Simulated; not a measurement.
Relaxing ytterbium (simple cubic)

These are results of DFT, PBEsol, plane waves (420 eV) with PAW, scalar-relativistic, not measurements. The PAW files were generated under PBE, with cores re-solved for the functional.

k-point mesh 9×9×9, Fermi-Dirac smearing 0.1 eV, no spin polarisation. Cell and atoms relax.

Starting structure:

```
CELL_PARAMETERS angstrom
3.54590 0.00000 0.00000
0.00000 3.54590 0.00000
0.00000 0.00000 3.54590
ATOMIC_POSITIONS crystal
Yb 0.00000 0.00000 0.00000
```

What cell does the relaxation end in?

Pm-3m with a = 3.250 Å; 34.32 Å³ per atom against 44.58 at the start (-23.0 %).

How much energy does the relaxation gain?

83.6 meV per atom.

Time and hardware: the PBEsol relaxation behind this took 6.4 s (wall time) on 2 threads of Intel Xeon Platinum 8488C (Sapphire Rapids). The host was shared, so the time is rough. The program was a development build.
